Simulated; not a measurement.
All numbers below come from DFT PBE, scalar-relativistic, plane waves, PAW. All cells share a 420 eV cutoff and Γ-centred k meshes spaced about 0.3 Å⁻¹ or finer (0.25 for metals, 2π included). No spin polarisation in the final relaxations.

Temperature and zero-point effects are left out. All come from trial cells, and lower structures may exist.

Task: Order these relaxed structures of Zr7Ge by energy, lowest first, with the energy over the lowest of them.
A.

```
CELL_PARAMETERS angstrom
0.00000 4.43826 4.43826
4.43826 0.00000 4.43826
4.43826 4.43826 0.00000
ATOMIC_POSITIONS crystal
Zr 0.00000 0.50000 0.50000
Zr 0.50000 0.00000 0.50000
Zr 0.50000 0.00000 0.00000
Zr 0.00000 0.50000 0.00000
Zr 0.50000 0.50000 0.50000
Zr 0.00000 0.00000 0.50000
Zr 0.50000 0.50000 0.00000
Ge 0.00000 0.00000 0.00000
```

B.

```
CELL_PARAMETERS angstrom
-3.52028 3.52028 3.52028
3.52028 -3.52028 3.52028
3.52028 3.52028 -3.52028
ATOMIC_POSITIONS crystal
Zr 0.00000 0.50000 0.50000
Zr 0.50000 0.50000 0.00000
Zr 0.50000 0.00000 0.50000
Zr 0.00000 0.00000 0.50000
Zr 0.00000 0.50000 0.00000
Zr 0.50000 0.00000 0.00000
Zr 0.50000 0.50000 0.50000
Ge 0.00000 0.00000 0.00000
```

C.

```
CELL_PARAMETERS angstrom
3.22291 0.00000 0.00000
-1.61145 2.79112 0.00000
0.00000 0.00000 20.06068
ATOMIC_POSITIONS crystal
Zr 0.33333 0.66667 0.62923
Zr 0.00000 0.00000 0.50000
Zr 0.33333 0.66667 0.88787
Zr 0.00000 0.00000 0.75925
Zr 0.33333 0.66667 0.11213
Zr 0.00000 0.00000 0.24075
Zr 0.33333 0.66667 0.37077
Ge 0.00000 0.00000 0.00000
```

D.

```
CELL_PARAMETERS angstrom
3.59003 0.00000 0.00000
0.00000 3.59003 0.00000
0.00000 0.00000 13.57321
ATOMIC_POSITIONS crystal
Zr 0.50000 0.50000 0.89517
Zr 0.50000 0.50000 0.10483
Zr 0.00000 0.00000 0.76262
Zr 0.00000 0.00000 0.23738
Zr 0.50000 0.50000 0.37200
Zr 0.50000 0.50000 0.62800
Zr 0.00000 0.00000 0.50000
Ge 0.00000 0.00000 0.00000
```

Result: D (0 meV/atom), A (21 meV/atom), C (41 meV/atom), B (80 meV/atom). Forms: D P4/mmm; A Zr and Ge ordered on fcc sites, Fm-3m; C Zr and Ge ordered on hcp sites, P-6m2; B Zr and Ge ordered on bcc sites, Im-3m. Counting Zr atoms around Ge (those within 1.25 times the shortest such distance or 1.15 times the sum of covalent radii, 1.27 where that leaves under three; a plus sign parts nearer from farther groups): D has Ge 8+2; A has Ge 12; C has Ge 6; B has Ge 8+6.

A magnetic state wasn't ruled out in cells without spin, among them Im-3m. With atoms moved at random, Fm-3m came back. The P4/mmm cell has imaginary phonons, to 82i cm⁻¹, and moving its atoms led to a cell 20 meV/atom lower. Without a clear test, and held by symmetry: P-6m2 and Im-3m. Some candidate types were left out of the draw beforehand, so a known form may be missing.

Run times: 8 of the runs behind this (PBE cell relaxation; inputs of 8 atoms) took 14 s to 5.6 min of wall time each (median 41 s), on one thread of Arm Neoverse V1. Launch command: `dft run input.yaml --threads 1 --pin off --max-ram 2560MiB --backend cpu --events-out ev --progress --plain --runs-dir out`. The hosts were shared with other jobs. The program was a development build.
